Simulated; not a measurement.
## NbIr, a known structure type with other elements, at an estimated volume

```
Ir Nb
1.0
     4.11742    0.00000    0.00000
     0.00000    4.11742    0.00000
     0.00000    0.00000    3.83781
Ir Nb
2 2
Direct
  0.50000 0.50000 0.00000
  0.00000 0.00000 0.00000
  0.00000 0.50000 0.50000
  0.50000 0.00000 0.50000
```

Level: PBE, no spin polarisation; 420 eV; 8×8×9 Γ-centred mesh; fermi-dirac occupations (width 0.0219 eV); the program, fixed geometry.

Stress: The pressure is -2.8 GPa (compression positive), so with the atoms held at these fractions the cell would first shrink. The principal stresses -4.3, -4.3, 0.3 GPa differ, so its shape would change too.
At the Fermi level: It is a metal, with about 3.6 states/eV a cell as the mean within 0.25 eV of the Fermi level, mostly Nb d (61 %) and Ir d (29 %).
Contacts: Ir–Nb at 2.81 Å: least valence density 0.34 e/Å³ and ELF 0.28 there. Ir–Ir at 2.91 Å: least valence density 0.35 e/Å³ and ELF 0.40 there. Nb–Nb at 2.91 Å: least valence density 0.27 e/Å³ and ELF 0.28 there. These are pseudo-fields; inside the PAW spheres they differ from the all-electron ones.
Charges: Bader charges in e: Nb +1.16, Ir -1.16. In the mean Nb gives up most and Ir takes most.
Formation energy: -0.53 eV an atom against the elements' usual phases (free molecules for gases, crystals otherwise, with no correction for O₂ or N₂), so it is bound against them; other compounds may still compete. Relaxing would lower it.

Origin: a known structure type with other elements, at an estimated volume, so it need not be a known compound.

Timing: the run behind this (4 atoms in its input) took 33 s (wall time) on one thread (processor not recorded). The program was a development build.
